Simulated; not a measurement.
**Convergence notes, G0W0 on RbH (CsCl type)**

RbH built on the CsCl prototype, relaxed with r2SCAN; one-shot G0W0 without spin-orbit coupling. (Calculated; spin-unpolarised; the phase may be known or hypothetical.)

```
Rb H
1.0
     3.56842    0.00000    0.00000
     0.00000    3.56842    0.00000
     0.00000    0.00000    3.56842
Rb H
1 1
Direct
  0.00000 0.00000 0.00000
  0.50000 0.50000 0.50000
```

Gaps are read over the mesh points alone. G0W0 values are finite-basis, finite-mesh values.

| start | potentials | frequency model | mesh | empty bands | screening cutoff (eV) | Kohn-Sham gap (eV) | G0W0 gap (eV) | rough cost |
| --- | --- | --- | --- | --- | --- | --- | --- | --- |
| PBE | PAW | contour deformation | 4×4×4 | 73 | 80 | 2.37 | 4.23 | 11 core-seconds |
| PBE | PAW | contour deformation | 4×4×4 | 170 | 140 | 2.37 | 4.33 | 30 core-seconds |
| PBE | PAW | contour deformation | 4×4×4 | 313 | 210 | 2.37 | 4.35 | 110 core-seconds |
| HSE06 | PAW | contour deformation | 4×4×4 | 170 | 140 | 3.32 | 4.94 | 110 core-seconds |
| LDA | PAW | contour deformation | 4×4×4 | 170 | 140 | 1.92 | 4.17 | 30 core-seconds |
| r2SCAN | PAW | contour deformation | 4×4×4 | 170 | 140 | 2.94 | 4.72 | 40 core-seconds |
| PBE | PAW | Godby-Needs pole | 4×4×4 | 170 | 140 | 2.37 | 4.49 | 30 core-seconds |
| PBE | PAW | contour deformation | 6×6×6 | 73 | 80 | 2.37 | 4.25 | 50 core-seconds |
| PBE | norm-conserving | contour deformation | 4×4×4 | 170 | 140 | 2.36 | 4.34 | 60 core-seconds |

Over the mesh points the PBE gap of 2.37 eV becomes a quasiparticle gap of 4.35 eV (R to X), a change of +1.98 eV. Renormalisation factors Z lie between 0.72 and 0.82.

Raising bands and cutoff together moves the gap by +0.10 eV (80 to 140 eV), then +0.02 eV (140 to 210 eV); the last step is small, which bounds nothing strictly. Starting from HSE06 (3.32 eV against PBE's 2.37 eV) gives 4.94 eV, +0.61 eV from G0W0@PBE at the same screening cutoff. Starting from LDA (1.92 eV against PBE's 2.37 eV) gives 4.17 eV, -0.16 eV from G0W0@PBE at the same screening cutoff. Starting from r2SCAN (2.94 eV against PBE's 2.37 eV) gives 4.72 eV, +0.39 eV from G0W0@PBE at the same screening cutoff. The Godby-Needs plasmon pole differs from contour deformation by +0.16 eV. A 6×6×6 mesh in place of 4×4×4 changes the opening over PBE by +0.01 eV (the gap on the mesh by +0.02 eV). Norm-conserving potentials (wave cutoff 980 eV against 420 eV) shift the quasiparticle gap by +0.01 eV and the PBE gap by -0.01 eV. r2SCAN runs take a wave cutoff of 500 eV.

Hardware for the timed runs behind this: 2 threads of Intel Xeon at 2.5 GHz (Skylake/Cascade Lake). The hosts were shared with other jobs. The program was a development build.
